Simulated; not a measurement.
## Calculated ¹⁷O NMR of the central transition for Na2CaMgP2O8

Cell: a COD entry, its atoms then relaxed with PBE in this cell.

```xyz
56
Lattice="9.1200 0.0000 0.0000 0.0000 5.1980 0.0000 -0.1820 0.0000 13.3688" Properties=species:S:1:pos:R:3 pbc="T T T"
Na    5.1933    1.4831    5.1784
Na    3.8357    4.0821    1.5060
Na    3.7447    3.7149    8.1904
Na    5.1023    1.1159   11.8627
Na    0.7234    4.0669    5.5297
Na    8.3056    1.4679    1.1547
Na    8.2146    1.1311    7.8391
Na    0.6324    3.7301   12.2140
Ca    1.9889    1.6470    3.3207
Ca    7.0401    4.2460    3.3637
Ca    6.9491    3.5510   10.0481
Ca    1.8979    0.9520   10.0050
Mg    2.2419    1.3519    6.7323
Mg    6.6051    3.9509   13.3209
Mg    6.6961    3.8461    6.6365
Mg    2.3329    1.2471    0.0479
P     3.6915    4.0406    4.9985
P     5.3375    1.4416    1.6858
P     5.2465    1.1574    8.3702
P     3.6005    3.7564   11.6829
P     8.3431    1.4111    4.8726
P     0.6859    4.0101    1.8118
P     0.5949    3.7869    8.4962
P     8.2521    1.1879   11.5569
O     3.5283    3.3900    3.6185
O     5.5007    0.7910    3.0659
O     5.4097    1.8080    9.7503
O     3.4373    4.4070   10.3029
O     8.4790    1.0419    3.3888
O     0.5500    3.6409    3.2955
O     0.4590    4.1561    9.9799
O     8.3880    1.5571   10.0732
O     2.9640    0.2361    5.0728
O     6.0650    2.8351    1.6116
O     5.9740    4.9619    8.2960
O     2.8729    2.3629   11.7572
O     7.4588    2.6693    5.0656
O     1.5702    0.0703    1.6188
O     1.4792    2.5287    8.3032
O     7.3678    5.1277   11.7500
O     0.6401    1.6736    5.4672
O     8.3889    4.2726    1.2172
O     8.2979    3.5244    7.9016
O     0.5491    0.9254   12.1515
O     5.1977    4.2404    5.3232
O     3.8313    1.6414    1.3612
O     3.7403    0.9576    8.0455
O     5.1067    3.5566   12.0076
O     3.0560    3.0974    6.0517
O     5.9730    0.4984    0.6327
O     5.8820    2.1006    7.3171
O     2.9650    4.6996   12.7361
O     7.7192    0.1980    5.6261
O     1.3098    2.7970    1.0583
O     1.2188    5.0000    7.7427
O     7.6282    2.4010   12.3104
```

Atom numbers follow the list; atoms alike are taken as one site, whose name carries the number of the first.

All values are calculated (DFT, r2SCAN, plane waves and PAW, scalar-relativistic, 500 eV cutoff, Γ-centred 3×5×2 k-points, Fermi–Dirac smearing 0.02 eV), not measured.

¹⁷O has I = 5/2 and Q = -25.58 mb (Pyykkö 2018); at 28.2 T its Larmor frequency is ν₀ = 162.8 MHz. Only the quadrupole interaction is simulated: positions count from each site's isotropic chemical shift, and J coupling is left out, as are shift anisotropy and dipolar coupling, which fast spinning averages.

Question: Simulate the second-order pattern (fast magic-angle spinning, Gaussian broadening 0.1 kHz) of site O45 (1 P at 1.55 Å, 1 Mg at 2.03 Å, angle 146°; also 3 Na at 2.45–3.26 Å, 1 Ca at 2.69 Å).

Answer: The calculation gives C_Q = -5.59 MHz and η = 0.11, so ν_Q = 0.838 MHz and the centre of gravity lies at -7.10 ppm (-1.16 kHz).

(offset (kHz), height): (-3.006, 0), (-2.915, 2), (-2.823, 6), (-2.732, 6), (-2.640, 6), (-2.549, 7), (-2.458, 7), (-2.366, 7), (-2.275, 7), (-2.183, 8), (-2.092, 8), (-2.000, 8), (-1.909, 24), (-1.818, 64), (-1.726, 87), (-1.635, 68), (-1.543, 55), (-1.452, 50), (-1.361, 47), (-1.269, 46), (-1.178, 46), (-1.086, 46), (-0.995, 47), (-0.904, 50), (-0.812, 53), (-0.721, 60), (-0.629, 72), (-0.538, 100), (-0.446, 95), (-0.355, 54), (-0.264, 7), (-0.172, 0)

At O45 V_zz points along the shorter of its two bonds, to P (within 3°).

The largest force is 0.6 eV/Å, so the atoms aren't at the calculated equilibrium and relaxing them would move these values.

The run took 79 s of wall time (5.2 min of CPU time) and 5.6 GiB at its peak, on 4 threads of AMD EPYC 7R43 64-Core Processor (Zen 3) (x86_64; 4 cores open to the job, memory cap 8.0 GiB, no GPU), a shared host with a load of 0.1 a core.
